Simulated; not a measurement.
# Si2W: from a guess to a relaxed structure

Where does this trial cell of Si2W go when cell and atoms are let free?

Computed with an electronic-structure code (DFT PBE, scalar-relativistic, plane waves, PAW, unless a step's input says otherwise).

1 further run of the same task is left out (it didn't finish).

## 1. Starting point

It takes space group Fm-3m (No. 225, cubic). Conventional cell: a = 5.609 Å, b = 5.609 Å, c = 5.609 Å, α = 90.00°, β = 90.00°, γ = 90.00°. Around Si (site symmetry -43m) lie 4 W at 2.43 Å. W (site symmetry m-3m) is surrounded by 8 Si at 2.43 Å.

As a file:

```
CELL_PARAMETERS angstrom
0.00000 2.80460 2.80460
2.80460 0.00000 2.80460
2.80460 2.80460 0.00000
ATOMIC_POSITIONS crystal
Si 0.25000 0.25000 0.25000
Si 0.75000 0.75000 0.75000
W 0.00000 0.00000 0.00000
```

Recipe of the guess: random cell by space group and Wyckoff sites (Fm-3m, No. 225). Its size is a rough estimate.

## 2. A first look at the guess

The input, input.yaml:

```yaml
crystal:
  lattice:
    - [0.0, 2.80459659, 2.80459659]
    - [2.80459659, 0.0, 2.80459659]
    - [2.80459659, 2.80459659, 0.0]
  atoms:
    - { symbol: Si, position: [0.25, 0.25, 0.25] }
    - { symbol: Si, position: [0.75, 0.75, 0.75] }
    - { symbol: W, position: [0.0, 0.0, 0.0] }
basis:
  ecutwfc: 420
kpoints:
  mp_grid: { grid: [6, 6, 6] }
hamiltonian:
  xc: pbe
scf:
  occupations: { method: gaussian, width: 0.1 }
  lower_state_search: "off"
output:
  forces: true
  stress: true
  eigenvalues: true
```

Run with:

```sh
$ dft run input.yaml --threads 1 --pin off --max-ram 2048MiB --backend cpu --events-out ev --progress --plain --runs-dir out
```

The program printed (excerpt; [...] marks lines left out):

```text
Warning: RAYON_NUM_THREADS=1 ignored (pool sized by the plan → 1); use --threads N
[...]
Pseudopotentials: kind: paw
Pseudopotential: Si, paw, valence charge 4, recommended cutoff 420 eV (normal), Si.paw
Pseudopotential: W, paw, valence charge 14, recommended cutoff 420 eV (normal), W.paw
Functional definition: PBE
[...]
Crystal: 3 atoms, lattice volume = 44.121 Å³
Basis set: ecut = 420 eV, 869 PW (Γ), exchange–correlation on 54×54×54 points (8 copies of the dense FFT grid, shifted against one another)
Bands: 15, of which v1, the nominal top of the filled ones, is band 11 counted from 1 (10 counted from 0)
Symmetry: 48 space group operations
Space group: Fm-3m (ITA 225), of the structure as read, at distance tolerance 3.5e-5 Å
k-points: 16 of 216
[...]
SCF iter   1: F=—  HF=-11654.321868 eV  |F-HF|=—  |Δ(HF+E_count)|=         —  Δρ=7.85e-3  dr2=4.74e-2  ethr=1.77e-3  ⟨swp⟩=5.4  Hψ=1400  notcnv=0
[...]
SCF iter   6: F=-11654.312149 eV  HF=-11654.312149 eV  |F-HF|=3.97e-10  |Δ(HF+E_count)|=   3.50e-9  Δρ=1.44e-6  dr2=8.64e-10  ethr=8.94e-11  ⟨swp⟩=2.8  Hψ=963  notcnv=0
[...]
SCF converged after 6 iterations
Free energy (F): -11654.312149 eV
[...]
E sigma→0 (E₀):  -11654.308434 eV
Entropy (-TS):   -0.007430 eV (-2.477 meV/atom)
Fermi energy:    14.734914 eV
[...]
--- Forces (eV/Å), atoms counted from 1 ---
  atom   1  Si    -0.00000000     0.00000000    -0.00000000
  atom   2  Si    -0.00000000    -0.00000000    -0.00000000
  atom   3  W     -0.00000000     0.00000000     0.00000000
[...]
--- Stress (GPa, compression-positive) ---
       27.845928      -0.000000      -0.000000
       -0.000000      27.845928      -0.000000
       -0.000000       0.000000      27.845928
  P = ⅓ Tr σ = 27.8459 GPa (278.459 kbar)
--- Band table (eV; the first three rows and the last of 16) ---
  k-point 0: bands = ["-58.2569", "-22.7543", "-22.7543", "-22.7543", "1.7127", "9.5233", "9.5233", "9.5233", "13.1031", "13.3632", "13.3632", "18.5941", "18.5941", "18.5941", "19.6991"]
[...]
```

Wall time 0.62 s (1 thread of Intel Xeon 6975P-C (Granite Rapids), shared host); peak memory 0.34 GiB.

Read-out: pressure 27.8 GPa, largest force 0.00 eV/Å, gap on this mesh none (metal). A cheap, loose relaxation comes first.

## 3. Coarse relaxation

input.yaml, as its differences from that of step 2:

```diff
@@ -22 +22,6 @@
   eigenvalues: true
+relax:
+  adjacent_minimum: "off"
+  f_tol: 0.04
+  max_steps: 70
+  cell: { stress_tol: 0.4 }
```

Run with:

```sh
$ dft run input.yaml --threads 1 --pin off --max-ram 2048MiB --backend cpu --events-out ev --progress --plain --runs-dir out
```

The program printed:

```text
Warning: RAYON_NUM_THREADS=1 ignored (pool sized by the plan → 1); use --threads N
Engine: dft, x86_64-unknown-linux-gnu
[... 4 set-up lines as earlier in the session ...]
  parameter kappa = 0.804
  parameter beta = 0.06672455060314922
  exchange = pbe_x(kappa = kappa, mu = beta*pi^2/3)
  correlation = pbe_c(beta = beta)
Crystal: 3 atoms, lattice volume = 44.121 Å³
Basis set: ecut = 420 eV, 869 PW (Γ), exchange–correlation on 54×54×54 points (8 copies of the dense FFT grid, shifted against one another)
Bands: 15, of which v1, the nominal top of the filled ones, is band 11 counted from 1 (10 counted from 0)
[... 2 set-up lines as earlier in the session ...]
k-points: 16 of 216
Non-local potential: Si, projectors of the file, l = 0: 2, l = 1: 2, l = 2: 2
Non-local potential: W, projectors of the file, l = 0: 3, l = 1: 2, l = 2: 2, l = 3: 1
PAW form: soft (Blöchl's): semilocal exchange-correlation on the pseudo side does not see the compensation charge
PAW one-centre angular grid: Si, 110 points (default); XC on 64 Gauss nodes
PAW one-centre angular grid: W, 590 points (default); XC on 64 Gauss nodes
Initial density: superposition of atomic densities (neutral atoms: chi_scale 0, normalization atom), corrected by the library's trained network
Initial wavefunctions: pseudopotential atomic-orbital guess
Functional: x = pbe(κ = 0.804, μ = 0.2195149727645171), c = pbe(β = 0.06672455060314922)
SCF iter   1: F=—  HF=-11654.321869 eV  |F-HF|=—  |Δ(HF+E_count)|=         —  Δρ=7.85e-3  dr2=4.74e-2  ethr=1.77e-3  ⟨swp⟩=5.4  Hψ=1400  notcnv=0
preconditioner: auto → none  [insulator: Δε(μ)=0.163 eV  Ē_g=7.589 eV  σ=0.100 eV  W_gap=0.72  n_scr=14 (ndim 8)  ℏωp=20.9 eV  f_vac=0.000  D(μ)=1.28/eV (n_scr^D=14)  ε∞_Penn≈8.6]
SCF iter   2: F=—  HF=-11654.312936 eV  |F-HF|=—  |Δ(HF+E_count)|=   8.93e-3  Δρ=2.90e-3  dr2=5.12e-3  ethr=2.16e-4  ⟨swp⟩=1.1  Hψ=370  notcnv=0
SCF iter   3: F=—  HF=-11654.312097 eV  |F-HF|=—  |Δ(HF+E_count)|=   8.39e-4  Δρ=4.45e-4  dr2=5.74e-5  ethr=2.33e-5  ⟨swp⟩=2.1  Hψ=318  notcnv=0
SCF iter   4: F=—  HF=-11654.312148 eV  |F-HF|=—  |Δ(HF+E_count)|=   5.14e-5  Δρ=5.26e-5  dr2=5.90e-7  ethr=2.61e-7  ⟨swp⟩=2.1  Hψ=352  notcnv=0
iter 5 did not close the SCF: its close was put off for the readings that it lacked (scf_convergence_deferred on its scf_iter line)
SCF iter   5: F=-11654.312149 eV  HF=-11654.312149 eV  |F-HF|=9.40e-9  |Δ(HF+E_count)|=   3.25e-7  Δρ=6.58e-6  dr2=1.95e-8  ethr=2.68e-9  ⟨swp⟩=2.1  Hψ=390  notcnv=0
SCF iter   6: F=-11654.312149 eV  HF=-11654.312149 eV  |F-HF|=3.84e-10  |Δ(HF+E_count)|=   3.23e-9  Δρ=1.44e-6  dr2=8.54e-10  ethr=8.88e-11  ⟨swp⟩=2.9  Hψ=968  notcnv=0
SCF 1 converged in 6 iterations: F = -11654.312149 eV  dr2 = 8.54e-10
relax step   1: F+E_penalty+E_count = -11654.31214862 eV  Δ(F+E_penalty+E_count) = +0.000e0 eV  max|allowed force component| = 8.018e-17 eV/Å  Δτ_max = 0.0000 Å  P = +27.846 GPa  Ω = 44.121 Å³  (6 SCF iters, dr2 threshold 1.00e-7 eV, accepted)
Crystal: 3 atoms, lattice volume = 50.820 Å³
Basis set: ecut = 420 eV, 965 PW (Γ), exchange–correlation on 54×54×54 points (8 copies of the dense FFT grid, shifted against one another)
Initial density: handed on by an earlier stage of this run
Initial wavefunctions: those handed on with the density
iter 1 solved again at ethr=8.85e-4 eV; its pass at ethr=3.10e-3 eV (dr2=1.95e-1 eV) is discarded
SCF iter   1: F=—  HF=-11654.901538 eV  |F-HF|=—  |Δ(HF+E_count)|=         —  Δρ=1.30e-2  dr2=1.94e-1  ethr=8.85e-4  ⟨swp⟩=1.0  Hψ=1543  notcnv=0
preconditioner: auto → none  [insulator: Δε(μ)=0.113 eV  Ē_g=6.775 eV  σ=0.100 eV  W_gap=0.55  n_scr=14 (ndim 8)  ℏωp=19.5 eV  f_vac=0.010  D(μ)=2.27/eV (n_scr^D=14)  ε∞_Penn≈9.3]
SCF iter   2: F=—  HF=-11654.864893 eV  |F-HF|=—  |Δ(HF+E_count)|=   3.66e-2  Δρ=4.20e-3  dr2=1.87e-2  ethr=8.82e-4  ⟨swp⟩=2.1  Hψ=353  notcnv=0
SCF iter   3: F=—  HF=-11654.862023 eV  |F-HF|=—  |Δ(HF+E_count)|=   2.87e-3  Δρ=5.55e-4  dr2=1.71e-4  ethr=8.50e-5  ⟨swp⟩=2.1  Hψ=317  notcnv=0
SCF iter   4: F=—  HF=-11654.862162 eV  |F-HF|=—  |Δ(HF+E_count)|=   1.39e-4  Δρ=7.56e-5  dr2=2.06e-6  ethr=7.78e-7  ⟨swp⟩=2.1  Hψ=346  notcnv=0
iter 5 did not close the SCF: its close was put off for the readings that it lacked (scf_convergence_deferred on its scf_iter line)
SCF iter   5: F=-11654.862166 eV  HF=-11654.862166 eV  |F-HF|=6.63e-8  |Δ(HF+E_count)|=   4.15e-6  Δρ=7.06e-6  dr2=2.63e-8  ethr=9.35e-9  ⟨swp⟩=2.1  Hψ=356  notcnv=0
SCF iter   6: F=-11654.862166 eV  HF=-11654.862166 eV  |F-HF|=6.98e-10  |Δ(HF+E_count)|=   8.36e-8  Δρ=9.63e-7  dr2=2.90e-10  ethr=1.19e-10  ⟨swp⟩=3.2  Hψ=1013  notcnv=0
SCF 2 converged in 6 iterations: F = -11654.862166 eV  dr2 = 2.90e-10
relax step   2: F+E_penalty+E_count = -11654.86216597 eV  Δ(F+E_penalty+E_count) = -5.500e-1 eV  max|allowed force component| = 2.220e-16 eV/Å  Δτ_max = 0.0000 Å  P = +1.275 GPa  Ω = 50.820 Å³  energy of the carried Pulay correction = -1.828e-3 eV  (6 SCF iters, dr2 threshold 3.00e-7 eV, accepted)
Crystal: 3 atoms, lattice volume = 51.193 Å³
iter 1 solved again at ethr=1.43e-6 eV; its pass at ethr=3.10e-3 eV (dr2=3.14e-4 eV) is discarded
SCF iter   1: F=—  HF=-11654.863841 eV  |F-HF|=—  |Δ(HF+E_count)|=         —  Δρ=4.79e-4  dr2=2.72e-4  ethr=1.43e-6  ⟨swp⟩=2.0  Hψ=1425  notcnv=0
preconditioner: auto → Kerker (q_TF=auto, 2.370 Å⁻¹)  [metal: Δε(μ)=0.069 eV  Ē_g=6.702 eV  σ=0.100 eV  W_gap=0.35  n_scr=14 (ndim 8)  ℏωp=19.4 eV  f_vac=0.000  D(μ)=2.27/eV (n_scr^D=14)]
SCF iter   2: F=—  HF=-11654.863785 eV  |F-HF|=—  |Δ(HF+E_count)|=   5.59e-5  Δρ=1.98e-4  dr2=3.98e-5  ethr=1.23e-6  ⟨swp⟩=2.3  Hψ=314  notcnv=0
SCF iter   3: F=—  HF=-11654.863778 eV  |F-HF|=—  |Δ(HF+E_count)|=   7.27e-6  Δρ=1.10e-4  dr2=1.25e-5  ethr=1.81e-7  ⟨swp⟩=1.0  Hψ=240  notcnv=0
SCF iter   4: F=—  HF=-11654.863778 eV  |F-HF|=—  |Δ(HF+E_count)|=   2.51e-7  Δρ=2.96e-5  dr2=7.18e-7  ethr=5.68e-8  ⟨swp⟩=2.4  Hψ=344  notcnv=0
SCF iter   5: F=-11654.863779 eV  HF=-11654.863779 eV  |F-HF|=2.65e-8  |Δ(HF+E_count)|=   6.09e-7  Δρ=8.66e-6  dr2=4.74e-8  ethr=1.36e-9  ⟨swp⟩=5.6  Hψ=1029  notcnv=0
SCF 3 converged in 5 iterations: F = -11654.863779 eV  dr2 = 4.74e-8
relax step   3: F+E_penalty+E_count = -11654.86377898 eV  Δ(F+E_penalty+E_count) = -1.613e-3 eV  max|allowed force component| = 2.344e-16 eV/Å  Δτ_max = 0.0000 Å  P = +0.200 GPa  Ω = 51.193 Å³  energy of the carried Pulay correction = -1.922e-3 eV  (5 SCF iters, dr2 threshold 3.00e-7 eV, accepted)
Basis set: ecut = 420 eV, 965 PW (Γ), exchange–correlation on 60×60×60 points (8 copies of the dense FFT grid, shifted against one another)
Initial wavefunctions: pseudopotential atomic-orbital guess (no wavefunctions were taken with the density)
iter 1 solved again at ethr=3.14e-8 eV; its pass at ethr=3.10e-3 eV (dr2=6.90e-6 eV) is discarded
SCF iter   1: F=—  HF=-11654.866503 eV  |F-HF|=—  |Δ(HF+E_count)|=         —  Δρ=3.00e-4  dr2=3.83e-6  ethr=3.14e-8  ⟨swp⟩=4.1  Hψ=2134  notcnv=0
preconditioner: auto → Kerker (q_TF=auto, 2.370 Å⁻¹)  [metal: Δε(μ)=0.067 eV  Ē_g=6.701 eV  σ=0.100 eV  W_gap=0.34  n_scr=14 (ndim 8)  ℏωp=19.4 eV  f_vac=0.000  D(μ)=2.27/eV (n_scr^D=14)]
SCF iter   2: F=—  HF=-11654.866594 eV  |F-HF|=—  |Δ(HF+E_count)|=   9.11e-5  Δρ=1.56e-4  dr2=9.50e-7  ethr=1.74e-8  ⟨swp⟩=2.0  Hψ=417  notcnv=0
SCF iter   3: F=—  HF=-11654.866617 eV  |F-HF|=—  |Δ(HF+E_count)|=   2.26e-5  Δρ=8.86e-6  dr2=2.21e-8  ethr=4.32e-9  ⟨swp⟩=3.0  Hψ=458  notcnv=0
SCF iter   4: F=-11654.866617 eV  HF=-11654.866617 eV  |F-HF|=3.84e-9  |Δ(HF+E_count)|=   3.46e-8  Δρ=2.23e-6  dr2=1.33e-9  ethr=8.73e-12  ⟨swp⟩=6.4  Hψ=1086  notcnv=0
SCF 4 converged in 4 iterations: F = -11654.866617 eV  dr2 = 1.33e-9
relax step   4: F+E_penalty+E_count = -11654.86661715 eV  Δ(F+E_penalty+E_count) = -2.838e-3 eV  max|allowed force component| = 2.282e-16 eV/Å  Δτ_max = 0.0000 Å  P = +0.244 GPa  Ω = 51.193 Å³  stress off target by 2.44e-1 GPa  SCF on the basis re-selected at this cell (its energy is not comparable with the rows above)  (4 SCF iters)
basis re-selected at this cell: Δ(F+E_penalty+E_count) = -2.838e-3 eV, ΔP = +0.044 GPa vs the last step (what re-selecting the basis moved, of the pressure what is left beyond the Pulay correction that the steps carried, after the strain that the cell walked since its last selection, with what the two solves' SCF thresholds leave and, on support functions, any second-order correction that the steps lacked; it is no measure of the basis error at this ecutwfc). The dense FFT grid was sized anew with the basis: this SCF ran on 30×30×30 points, the steps before it on 27×27×27, so part of this shift can come from that change (see relax.cell in the input reference). This SCF's stress stands 2.44e-1 GPa from its target on what of the cell is left free (relax.cell.stress_tol is 4.00e-1 GPa) and its largest allowed force component is 2.28e-16 eV/Å (relax.f_tol is 4.00e-2 eV/Å): within both
SCF converged after 4 iterations
Free energy (F): -11654.866617 eV
Harris-Foulkes:  -11654.866617 eV  (|F-HF|=3.84e-9)
Internal energy: -11654.855256 eV  (E = F + TS)
E sigma→0 (E₀):  -11654.860936 eV
Entropy (-TS):   -0.011362 eV (-3.787 meV/atom)
Fermi energy:    12.228703 eV
--- Per-component energies (eV) ---
  E_band       = -164.209408
  E_kinetic    = 533.334661
  E_local      = -1185.857721  (includes V_loc(G=0)·N_el)
  E_nonlocal   = 53.406703
  E_hartree    = 448.939072
  E_xc         = -377.610606
  E_vxc        = -332.816351  (∫ρ·V_xc dr)
  E_paw        = -9588.138482  (= ΣΔE_a)
  E_vpaw       = -130.154958  (= ΣTr[D̂ρ^β])
  E_aug_tail   = -0.000045  (compensation charges beyond the density's cutoff)
  E_ewald      = -1538.928838
  E_smearing   = -0.011362  (= −TS)
  E_closure    = 0.000000  (closes the sum)
  Σ components = -11654.866617   (vs F -11654.866617, Δ=0.00e0)
--- Forces (eV/Å), atoms counted from 1 ---
  atom   1  Si    -0.00000000    -0.00000000    -0.00000000
  atom   2  Si     0.00000000     0.00000000     0.00000000
  atom   3  W      0.00000000    -0.00000000     0.00000000
  max |Σ_I F_I| component: 1.48e-16 eV/Å
--- Stress (GPa, compression-positive) ---
        0.243808       0.000000       0.000000
        0.000000       0.243808       0.000000
        0.000000       0.000000       0.243808
  P = ⅓ Tr σ = 0.2438 GPa (2.438 kbar)
--- Band table (eV; the first three rows and the last of 16) ---
  k-point 0: bands = ["-61.1273", "-25.4831", "-25.4831", "-25.4831", "0.3036", "7.7664", "7.7664", "7.7664", "9.8313", "11.2781", "11.2781", "15.9468", "15.9468", "15.9468", "16.5523"]
  k-point 1: bands = ["-61.1272", "-25.4897", "-25.4842", "-25.4842", "0.6874", "6.5708", "7.9680", "7.9680", "10.9915", "10.9915", "11.3682", "14.0058", "15.4369", "15.4369", "15.6714"]
  k-point 2: bands = ["-61.1270", "-25.5028", "-25.4862", "-25.4862", "1.7323", "5.0704", "8.3368", "8.3368", "10.9419", "10.9419", "11.2999", "12.9605", "13.6624", "13.6624", "16.1624"]
  k-point 15: bands = ["-61.1268", "-25.5052", "-25.4971", "-25.4930", "4.1081", "4.5290", "6.1150", "7.6890", "9.8605", "10.8065", "11.1578", "12.0498", "13.2484", "17.1814", "17.7030"]
--- Relaxed structure (3 steps of the walk, 3 accepted, 1 SCFs on fresh bases) ---
  F+E_penalty+E_count = -11654.86661715 eV   max|allowed force component| = 2.282e-16 eV/Å   (the final SCF, on the basis selected at the relaxed cell)
  cell:  # Å, volume = 51.1929 Å³
    - [-1.1209818472370299e-33, 2.9470898269213186, 2.9470898269213186]
    - [2.9470898269213186, -7.133520846053828e-34, 2.9470898269213186]
    - [2.9470898269213186, 2.9470898269213186, -1.019074406579118e-33]
  atoms:
    - { symbol: Si, position: [0.25, 0.25, 0.25] }
    - { symbol: Si, position: [0.7500000000000001, 0.7500000000000001, 0.7500000000000001] }
    - { symbol: W, position: [8.22615126695949e-34, -1.0062132854077984e-33, -5.321962210972052e-34] }
```

Wall time 2.5 s (1 thread of Intel Xeon 6975P-C (Granite Rapids), shared host); peak memory 0.37 GiB.

Relaxation path:

| step | energy from step 1 (eV/cell) | largest force component (eV/Å) | pressure (GPa) | volume (Å³) |
| --- | --- | --- | --- | --- |
| 1 | 0.0000 | 0.0000 | 27.85 | 44.12 |
| 2 | -0.5500 | 0.0000 | 1.27 | 50.82 |
| 3 | -0.5516 | 0.0000 | 0.20 | 51.19 |
| 4 | -0.5545 | 0.0000 | 0.24 | 51.19 |

Step 1 is the start. Step 4 repeats the geometry before it on a plane-wave basis chosen anew for that cell, so its energy need not be comparable with the rows above.

Lengths and angles in the start's conventional setting:

|  | before | after | change |
| --- | --- | --- | --- |
| a (Å) | 5.609 | 5.894 | +5.1 % |
| b (Å) | 5.609 | 5.894 | +5.1 % |
| c (Å) | 5.609 | 5.894 | +5.1 % |
| volume (Å³/atom) | 14.71 | 17.06 | +16.0 % |
| shortest distance (Å) | 2.429 | 2.552 | +5.1 % |
| space group (0.01 Å) | Fm-3m | Fm-3m | same |

The run keeps the 48 symmetry operations of the start, so it could not have lowered the symmetry.

(Part 1 of 2 ends here.)
